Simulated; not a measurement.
# ZnCd2Te3: stability and properties of the best candidate, part 2 of 3

Aim: test the lowest cell that a structure search found for ZnCd2Te3, compute its properties.

DFT PBE, scalar-relativistic, plane waves, PAW.

## (4) Static run: bands, density of states and charges

Contents of input.yaml:

```yaml
crystal:
  lattice:
    - [3.9589043113, -6.8713159098, 0.0046159697]
    - [3.9589043113, 6.8713159098, 0.0046159697]
    - [-2.6200871897, 0.0, 7.4564216169]
  atoms:
    - { symbol: Zn, position: [0.9194539579, 0.0795118928, 0.9992675412] }
    - { symbol: Zn, position: [0.0795118928, 0.9194539579, 0.4992675412] }
    - { symbol: Cd, position: [0.5834868284, 0.4150132467, 2.90321e-05] }
    - { symbol: Cd, position: [0.2467966003, 0.7544354636, -0.0002579141] }
    - { symbol: Cd, position: [0.4150132467, 0.5834868284, 0.5000290321] }
    - { symbol: Cd, position: [0.7544354636, 0.2467966003, 0.4997420859] }
    - { symbol: Te, position: [0.5563099713, 0.7248530723, 0.8826526393] }
    - { symbol: Te, position: [0.190682556, 0.040515176, 0.8613789752] }
    - { symbol: Te, position: [0.8791006886, 0.3598405458, 0.8819297263] }
    - { symbol: Te, position: [0.040515176, 0.190682556, 0.3613789752] }
    - { symbol: Te, position: [0.7248530723, 0.5563099713, 0.3826526393] }
    - { symbol: Te, position: [0.3598405458, 0.8791006886, 0.3819297263] }
basis:
  ecutwfc: 420
kpoints:
  mp_grid: { grid: [4, 4, 4] }
  band_path:
    path:
      - [[0.0, 0.0, 0.0], [-0.5, 0.5, 0.0], [-0.5, 0.5, -0.5], [0.0, 0.0, -0.5], [0.0, 0.0, 0.0]]
      - [[0.0, 0.5, -0.5], [0.0, 0.0, 0.0], [0.0, 0.5, 0.0]]
    npoints: 10
hamiltonian:
  xc: pbe
scf:
  occupations: { method: gaussian, width: 0.02 }
  n_extra_bands: 30
output:
  forces: true
  stress: true
  eigenvalues: true
  populations: true
  dos: { projected: true, de: 0.02, nscf_kmesh: { grid: [6, 6, 6] } }
  bader: false
  write_density: true
  write_potential: true
  elf: true
  volumetric_format: npy
```

The run is started by

```
dft run input.yaml --threads 1 --pin off --max-ram 2560MiB --backend cpu --events-out ev --progress --plain --runs-dir out
```

The log of the run:

```text
Warning: RAYON_NUM_THREADS=4 ignored (pool sized by the plan → 1); use --threads N
scf.n_extra_bands = 30 over 100 filled bands (N_el = 200.0): the run solves 130 bands
Engine: dft, aarch64-unknown-linux-gnu
Pseudopotentials: kind: paw
Pseudopotential: Zn, paw, valence charge 12, recommended cutoff 420 eV (normal), Zn.paw
Pseudopotential: Cd, paw, valence charge 20, recommended cutoff 420 eV (normal), Cd.paw
Pseudopotential: Te, paw, valence charge 16, recommended cutoff 420 eV (normal), Te.paw
Functional definition: PBE
  parameter kappa = 0.804
  parameter beta = 0.06672455060314922
  exchange = pbe_x(kappa = kappa, mu = beta*pi^2/3)
  correlation = pbe_c(beta = beta)
Crystal: 12 atoms, lattice volume = 405.839 Å³
Basis set: ecut = 420 eV, 7951 PW (Γ), exchange–correlation on 108×108×108 points (8 copies of the dense FFT grid, shifted against one another)
Bands: 130, of which v1, the nominal top of the filled ones, is band 100 counted from 1 (99 counted from 0)
Symmetry: 2 space group operations
Space group: Cc (ITA 9), of the structure as read, at distance tolerance 7.4e-5 Å
k-points: 24 of 64 (time reversal used)
Non-local potential: Zn, projectors of the file, l = 0: 2, l = 1: 2, l = 2: 3, l = 3: 1
Non-local potential: Cd, projectors of the file, l = 0: 3, l = 1: 2, l = 2: 2, l = 3: 1
Non-local potential: Te, projectors of the file, l = 0: 2, l = 1: 2, l = 2: 2, l = 3: 2
PAW form: soft (Blöchl's): semilocal exchange-correlation on the pseudo side does not see the compensation charge
PAW one-centre angular grid: Zn, 590 points (default); XC on 64 Gauss nodes
PAW one-centre angular grid: Cd, 590 points (default); XC on 64 Gauss nodes
PAW one-centre angular grid: Te, 590 points (default); XC on 64 Gauss nodes
Initial density: superposition of atomic densities (neutral atoms: chi_scale 0, normalization atom), corrected by the library's trained network
Initial wavefunctions: pseudopotential atomic-orbital guess
Functional: x = pbe(κ = 0.804, μ = 0.2195149727645171), c = pbe(β = 0.06672455060314922)
SCF iter   1: F=—  HF=-81541.148321 eV  |F-HF|=—  |Δ(HF+E_count)|=         —  Δρ=1.34e-3  dr2=1.74e-2  ethr=1.77e-3  ⟨swp⟩=6.4  Hψ=12193  notcnv=0  defer=311
preconditioner: auto → Resta (q_TF=auto, 2.425 Å⁻¹)  ε∞=3.7  [insulator: Δε(μ)=0.684 eV  Ē_g=11.704 eV  σ=0.020 eV  W_gap=1.00  n_scr=84 (ndim 8)  ℏωp=19.2 eV  f_vac=0.178  D(μ)=0.00/eV (n_scr^D=0)  ε∞_Penn≈3.7]
SCF iter   2: F=—  HF=-81541.145144 eV  |F-HF|=—  |Δ(HF+E_count)|=   3.18e-3  Δρ=7.67e-4  dr2=4.63e-3  ethr=8.70e-6  ⟨swp⟩=2.0  Hψ=5061  notcnv=0  defer=553
SCF iter   3: F=—  HF=-81541.145237 eV  |F-HF|=—  |Δ(HF+E_count)|=   9.32e-5  Δρ=5.49e-4  dr2=7.38e-4  ethr=2.32e-6  ⟨swp⟩=2.0  Hψ=4028  notcnv=0  defer=553
SCF iter   4: F=—  HF=-81541.144941 eV  |F-HF|=—  |Δ(HF+E_count)|=   2.96e-4  Δρ=1.44e-4  dr2=1.27e-4  ethr=3.69e-7  ⟨swp⟩=2.0  Hψ=3328  notcnv=0  defer=553
SCF iter   5: F=—  HF=-81541.145001 eV  |F-HF|=—  |Δ(HF+E_count)|=   5.95e-5  Δρ=7.34e-5  dr2=3.76e-5  ethr=6.34e-8  ⟨swp⟩=2.1  Hψ=3952  notcnv=0  defer=553
SCF iter   6: F=—  HF=-81541.145069 eV  |F-HF|=—  |Δ(HF+E_count)|=   6.79e-5  Δρ=2.09e-5  dr2=2.92e-6  ethr=1.88e-8  ⟨swp⟩=2.0  Hψ=3863  notcnv=0  defer=553
SCF iter   7: F=—  HF=-81541.145076 eV  |F-HF|=—  |Δ(HF+E_count)|=   6.89e-6  Δρ=8.68e-6  dr2=3.24e-7  ethr=1.46e-9  ⟨swp⟩=2.9  Hψ=4583  notcnv=0  defer=553
SCF iter   8: F=-81541.145076 eV  HF=-81541.145076 eV  |F-HF|=3.92e-8  |Δ(HF+E_count)|=   8.00e-7  Δρ=2.61e-6  dr2=3.01e-8  ethr=5.00e-11  ⟨swp⟩=18.2  Hψ=26361  notcnv=0
SCF 1 converged in 8 iterations: F = -81541.145076 eV  dr2 = 3.01e-8
NSCF: frozen V_eff on 62 k-points
NSCF: frozen V_eff on 68 k-points
SCF converged after 8 iterations
Free energy (F): -81541.145076 eV
Harris-Foulkes:  -81541.145076 eV  (|F-HF|=3.92e-8)
Internal energy: -81541.145076 eV  (E = F + TS)
E sigma→0 (E₀):  -81541.145076 eV
Fermi energy:    6.985856 eV
--- Per-component energies (eV) ---
  E_band       = -3812.974576
  E_kinetic    = 3359.971211
  E_local      = -28903.537458  (includes V_loc(G=0)·N_el)
  E_nonlocal   = -499.203767
  E_hartree    = 14539.828186
  E_xc         = -1723.433421
  E_vxc        = -1610.321691  (∫ρ·V_xc dr)
  E_paw        = -47965.829033  (= ΣΔE_a)
  E_vpaw       = -5239.543906  (= ΣTr[D̂ρ^β])
  E_aug_tail   = -0.001726  (compensation charges beyond the density's cutoff)
  E_ewald      = -20348.939068
  E_smearing   = -0.000000  (= −TS)
  E_closure    = 0.000000  (closes the sum)
  Σ components = -81541.145076   (vs F -81541.145076, Δ=0.00e0)
--- Forces (eV/Å), atoms counted from 1 ---
  atom   1  Zn     0.00017782    -0.00413206    -0.00617248
  atom   2  Zn     0.00017782     0.00413206    -0.00617248
  atom   3  Cd    -0.00065440     0.00057043    -0.00184064
  atom   4  Cd    -0.00064508    -0.00070651    -0.00043069
  atom   5  Cd    -0.00065440    -0.00057043    -0.00184064
  atom   6  Cd    -0.00064508     0.00070651    -0.00043069
  atom   7  Te     0.00154355     0.00105483     0.00384271
  atom   8  Te    -0.00076644     0.00169175     0.00241751
  atom   9  Te     0.00034455    -0.00015725     0.00218700
  atom  10  Te    -0.00076644    -0.00169175     0.00241751
  atom  11  Te     0.00154355    -0.00105483     0.00384271
  atom  12  Te     0.00034455     0.00015725     0.00218700
  max |Σ_I F_I| component: 6.84e-6 eV/Å
--- Stress (GPa, compression-positive) ---
       -0.008049      -0.000000       0.005047
       -0.000000       0.001264       0.000000
        0.005047       0.000000       0.008315
  P = ⅓ Tr σ = 0.0005 GPa (0.005 kbar)
--- Band table (eV; the first three rows and the last of 24) ---
  k-point 0: bands = ["-95.4009", "-95.4009", "-95.3980", "-95.3980", "-56.4686", "-56.4686", "-56.4620", "-56.4619", "-56.4609", "-56.4609", "-56.4603", "-56.4603", "-56.4599", "-56.4599", "-56.4574", "-56.4574", "-29.3816", "-29.3816", "-29.3790", "-29.3789", "-29.3768", "-29.3767", "-29.3718", "-29.3718", "-29.3703", "-29.3703", "-29.3223", "-29.3223", "-29.3187", "-29.3187", "-29.3186", "-29.3185", "-29.3159", "-29.3158", "-29.3147", "-29.3145", "-29.3132", "-29.3131", "-29.3119", "-29.3117", "-29.3084", "-29.3084", "-29.3069", "-29.3066", "-29.3054", "-29.3053", "-4.4437", "-3.9615", "-3.8239", "-3.8214", "-3.8207", "-3.8134", "-1.4733", "-1.4647", "-1.4588", "-1.4340", "-1.4190", "-1.4056", "-1.4016", "-1.3311", "-1.3237", "-1.3229", "-1.3051", "-1.2901", "-1.2871", "-1.2839", "-1.2788", "-1.2134", "-1.1287", "-1.0425", "-1.0229", "-1.0144", "0.0628", "0.1191", "0.1610", "0.1652", "0.1762", "0.1796", "0.1916", "0.1923", "0.2282", "0.2697", "2.1061", "2.2795", "2.4706", "2.7562", "2.7879", "4.0757", "4.1124", "4.3070", "4.3180", "5.0753", "5.0762", "5.3366", "5.4752", "5.9022", "5.9071", "6.6271", "6.6328", "6.6336", "7.3380", "8.3591", "9.4749", "9.7490", "10.2039", "10.2737", "11.0903", "11.1988", "11.2256", "11.3642", "11.4090", "11.6475", "11.7754", "11.7901", "11.9841", "12.3693", "12.4911", "13.4787", "13.4801", "13.5943", "13.7373", "13.8675", "13.9239", "13.9377", "14.0594", "14.1386", "14.1488", "14.5331", "14.6052", "15.3656"]
  k-point 1: bands = ["-95.4009", "-95.4009", "-95.3980", "-95.3980", "-56.4686", "-56.4686", "-56.4619", "-56.4619", "-56.4609", "-56.4609", "-56.4603", "-56.4603", "-56.4599", "-56.4599", "-56.4574", "-56.4574", "-29.3816", "-29.3816", "-29.3790", "-29.3789", "-29.3768", "-29.3767", "-29.3718", "-29.3718", "-29.3703", "-29.3703", "-29.3223", "-29.3223", "-29.3187", "-29.3187", "-29.3186", "-29.3185", "-29.3159", "-29.3158", "-29.3146", "-29.3146", "-29.3132", "-29.3131", "-29.3119", "-29.3117", "-29.3084", "-29.3084", "-29.3069", "-29.3066", "-29.3054", "-29.3053", "-4.3767", "-4.0348", "-3.8253", "-3.8231", "-3.8186", "-3.8134", "-1.4589", "-1.4583", "-1.4459", "-1.4350", "-1.4281", "-1.4005", "-1.3997", "-1.3347", "-1.3281", "-1.3136", "-1.3048", "-1.2945", "-1.2877", "-1.2847", "-1.2815", "-1.2496", "-1.1260", "-1.0707", "-1.0402", "-1.0202", "0.0662", "0.1032", "0.1549", "0.1658", "0.1738", "0.1841", "0.1907", "0.1912", "0.2301", "0.2496", "2.2227", "2.2801", "2.7773", "2.7852", "2.8087", "4.1024", "4.1342", "4.2738", "4.2790", "5.0464", "5.1395", "5.3427", "5.3894", "5.4658", "5.9906", "6.0052", "6.4962", "6.5101", "8.2334", "8.4346", "9.7017", "9.7058", "10.0046", "10.1747", "11.1726", "11.3750", "11.3881", "11.4249", "11.4985", "11.7108", "11.8066", "11.8367", "11.8626", "12.4795", "12.5358", "13.1171", "13.1373", "13.4234", "13.8386", "13.8751", "13.9587", "13.9804", "14.1399", "14.1780", "14.4608", "14.5645", "14.8396", "14.8477"]
  k-point 2: bands = ["-95.4009", "-95.4009", "-95.3980", "-95.3980", "-56.4686", "-56.4686", "-56.4619", "-56.4619", "-56.4609", "-56.4609", "-56.4603", "-56.4603", "-56.4599", "-56.4599", "-56.4574", "-56.4574", "-29.3816", "-29.3816", "-29.3789", "-29.3789", "-29.3767", "-29.3767", "-29.3718", "-29.3718", "-29.3703", "-29.3703", "-29.3223", "-29.3223", "-29.3187", "-29.3187", "-29.3186", "-29.3186", "-29.3159", "-29.3159", "-29.3146", "-29.3146", "-29.3132", "-29.3132", "-29.3118", "-29.3118", "-29.3084", "-29.3084", "-29.3067", "-29.3067", "-29.3053", "-29.3053", "-4.2092", "-4.2092", "-3.8254", "-3.8254", "-3.8150", "-3.8150", "-1.4464", "-1.4464", "-1.4429", "-1.4429", "-1.3984", "-1.3984", "-1.3694", "-1.3694", "-1.3314", "-1.3314", "-1.3047", "-1.3047", "-1.2878", "-1.2878", "-1.2840", "-1.2840", "-1.1133", "-1.1133", "-1.0316", "-1.0316", "0.0785", "0.0785", "0.1555", "0.1555", "0.1841", "0.1841", "0.1884", "0.1884", "0.2351", "0.2351", "2.2575", "2.2575", "2.7949", "2.7949", "3.9046", "3.9046", "4.1502", "4.1502", "4.2421", "4.2421", "5.1686", "5.1686", "5.3469", "5.3469", "6.2233", "6.2233", "6.2452", "6.2452", "8.5598", "8.5598", "9.7435", "9.7435", "10.0378", "10.0378", "11.3621", "11.3621", "11.7083", "11.7083", "11.7706", "11.7706", "11.8462", "11.8462", "12.0769", "12.0769", "12.6492", "12.6492", "12.8054", "12.8054", "13.8949", "13.8949", "14.0277", "14.0277", "14.2773", "14.2773", "14.4491", "14.4491", "15.0151", "15.0151"]
  k-point 23: bands = ["-95.4009", "-95.4009", "-95.3980", "-95.3980", "-56.4686", "-56.4686", "-56.4619", "-56.4619", "-56.4609", "-56.4609", "-56.4603", "-56.4603", "-56.4599", "-56.4599", "-56.4574", "-56.4574", "-29.3816", "-29.3816", "-29.3789", "-29.3789", "-29.3767", "-29.3767", "-29.3718", "-29.3718", "-29.3703", "-29.3703", "-29.3223", "-29.3223", "-29.3188", "-29.3188", "-29.3185", "-29.3185", "-29.3159", "-29.3159", "-29.3146", "-29.3146", "-29.3132", "-29.3132", "-29.3118", "-29.3118", "-29.3084", "-29.3084", "-29.3067", "-29.3067", "-29.3053", "-29.3053", "-4.0744", "-4.0744", "-3.9250", "-3.9250", "-3.8511", "-3.8511", "-1.4343", "-1.4343", "-1.4246", "-1.4246", "-1.4144", "-1.4144", "-1.3474", "-1.3474", "-1.3302", "-1.3302", "-1.2943", "-1.2943", "-1.2869", "-1.2869", "-1.2528", "-1.2528", "-1.2059", "-1.2059", "-1.1081", "-1.1081", "0.0824", "0.0824", "0.1391", "0.1391", "0.1543", "0.1543", "0.1841", "0.1841", "0.2012", "0.2012", "2.5309", "2.5309", "3.1802", "3.1802", "3.2766", "3.2766", "4.5840", "4.5840", "4.9686", "4.9686", "5.1582", "5.1582", "5.2803", "5.2803", "5.5695", "5.5695", "5.6488", "5.6488", "9.4314", "9.4314", "9.6422", "9.6422", "9.8649", "9.8649", "10.5925", "10.5925", "10.7173", "10.7173", "11.1510", "11.1510", "12.1077", "12.1077", "12.4128", "12.4128", "12.8081", "12.8081", "13.2286", "13.2286", "13.3584", "13.3584", "13.4693", "13.4693", "14.7719", "14.7719", "14.9681", "14.9681", "15.7063", "15.7063"]
--- Löwdin populations: 12 sites ---
  site symbol       q [e]
     0     Zn     10.8752
     1     Zn     10.8752
     2     Cd     18.8788
     3     Cd     18.8781
     4     Cd     18.8788
     5     Cd     18.8781
     6     Te     16.9135
     7     Te     16.8960
     8     Te     16.9143
     9     Te     16.8960
    10     Te     16.9135
    11     Te     16.9143
  spilling = 0.006441 (of n_electrons = 200.000000)
```

Run time: 20 min. Hardware: 1 thread of Arm Neoverse V2, shared host; peak memory 2.2 GiB.

Site by site:

| atom | Löwdin electrons |
| --- | --- |
| Zn1 | 10.88 |
| Zn2 | 10.88 |
| Cd3 | 18.88 |
| Cd4 | 18.88 |
| Cd5 | 18.88 |
| Cd6 | 18.88 |
| Te7 | 16.91 |
| Te8 | 16.90 |
| Te9 | 16.91 |
| Te10 | 16.90 |
| Te11 | 16.91 |
| Te12 | 16.91 |

The Löwdin counts miss 1.29 of the 200 electrons, which the atomic orbitals do not span, so they are no charges.

bands.tsv at the labelled points (eV, zero at the valence-band top; the bands nearest the gap):

```
point  band 97  band 98  band 99  band 100  band 101  band 102  band 103  band 104
    Γ    -0.73    -0.01     0.00      0.00      0.70      1.73      2.84      3.11
    Y    -0.73    -0.72    -0.37     -0.28      1.75      2.49      2.51      2.52
    M    -1.06    -1.06    -0.98     -0.98      2.80      2.80      3.01      3.01
    A    -0.41    -0.41    -0.39     -0.39      1.93      1.93      3.11      3.11
    Γ    -0.73    -0.01     0.00      0.00      0.70      1.73      2.84      3.11
   L2    -1.01    -0.94    -0.70     -0.68      1.74      2.51      2.63      2.78
    Γ    -0.73    -0.01     0.00      0.00      0.70      1.73      2.84      3.11
   V2    -1.10    -1.03    -0.59     -0.48      2.54      2.76      2.88      2.93
```

Highest filled and lowest empty level along the path:

```
distance (1/Å)  highest filled (eV)  lowest empty (eV)
          0.00                 0.00               0.70
          0.18                -0.05               1.54
          0.37                -0.20               1.94
          0.54                -0.35               1.89
          0.71                -0.81               2.56
          0.88                -0.98               2.80
          1.06                -0.61               2.74
          1.24                -0.37               2.09
          1.42                -0.28               1.89
          1.59                -0.08               1.42
          1.76                 0.00               0.70
          1.92                -0.57               2.20
          2.13                -0.12               1.45
          2.34                -0.01               0.83
          2.53                -0.14               1.83
          2.73                -0.43               2.49
```

States per cell in windows of 1 eV, from dos.tsv and pdos.tsv (zero at the valence-band top):

| from | to | total | Zn 3d | Cd 5s | Cd 4d | Te 5p |
| --- | --- | --- | --- | --- | --- | --- |
| -8 | -7 | 26.79 | 0.19 | 0.07 | 25.50 | 0.30 |
| -7 | -6 | 20.00 | 19.28 | 0.06 | 0.13 | 0.33 |
| -6 | -5 | 0.00 | 0.00 | 0.00 | 0.00 | 0.00 |
| -5 | -4 | 4.07 | 0.03 | 0.52 | 0.04 | 2.37 |
| -4 | -3 | 6.08 | 0.07 | 1.80 | 0.08 | 3.55 |
| -3 | -2 | 5.96 | 0.06 | 0.31 | 0.10 | 5.03 |
| -2 | -1 | 12.46 | 0.11 | 0.20 | 0.20 | 11.21 |
| -1 | 0 | 7.43 | 0.08 | 0.04 | 0.16 | 6.80 |
| 0 | 1 | 0.00 | 0.00 | 0.00 | 0.00 | 0.00 |
| 1 | 2 | 0.46 | 0.00 | 0.16 | 0.00 | 0.13 |
| 2 | 3 | 7.16 | 0.01 | 2.12 | 0.01 | 2.17 |
| 3 | 4 | 7.00 | 0.00 | 1.27 | 0.01 | 1.65 |
| 4 | 5 | 8.42 | 0.00 | 0.27 | 0.01 | 0.56 |
| 5 | 6 | 11.09 | 0.00 | 0.13 | 0.01 | 0.47 |

A further 117 or so states lie below the table's range.

The maps below are laid out on this run's own conventional cell (a, b, c = 7.918, 13.743, 7.903 Å).

Density in a lattice plane of the grid's cell (edges 7.92 and 7.90 Å, at 0.075 of the third edge), which holds Zn and Cd and Te.

Ten even steps from '0' (0.01 e/Å³) to '9' (40.26 e/Å³):
```
100000000000000000000001
000000000000000000000000
000000000000000000000000
000000000000000000000000
000000000000000000000000
000000000000000000000110
000000000000000000001331
000000000000000000002310
000000000001321000000000
000000000013531000000000
000000000012310000000000
000000000000000000000000
000000000000000000000000
000000000000000000000000
000000000000000000000000
000000000000000000000000
000000002310000000000000
000000013310000000000000
210000001000000000000000
930000000000000000000003
```
Columns run along the first of these edges and rows up along the second, over one cell in 24 and 20 even steps from the bottom left corner. Atoms in the plane (fractional): Zn at (0.00, 0.00), Cd at (0.50, 0.50), Te at (0.36, 0.12), Te at (0.88, 0.64).

ELF in the same plane.

Ten even steps from '0' (0.00) to '9' (0.88):
```
002246777764200000011210
122223455421000000012221
332100111000000000023333
774100000000000001257777
676200000000000013676555
566300000011111125764113
566200000111222136640002
674100001112443237630014
752000011135775226653356
520000011257985226765667
100000012357753125666653
000000011234421112333210
000000012211121100000000
000001246666542100000000
000013677666764100000000
111136754335664100000011
222257630014664100000122
212257510015663000001222
001257531256741000011220
001257655577520000011210
```
Columns run along the first of these edges and rows up along the second, over one cell in 24 and 20 even steps from the bottom left corner. Atoms in the plane (fractional): Zn at (0.00, 0.00), Cd at (0.50, 0.50), Te at (0.36, 0.12), Te at (0.88, 0.64).

Both are smooth fields of the valence electrons: close to the nuclei they are not physical.

Outside the cores ELF peaks at 0.71 on the Te–Zn line, 1.2 Å from Te; 0.71 beside Te, off the lines to its neighbours, 1.3 Å from Te; 0.69 on the Te–Cd line, 1.3 Å from Te.

(Part 2 of 3 ends here.)
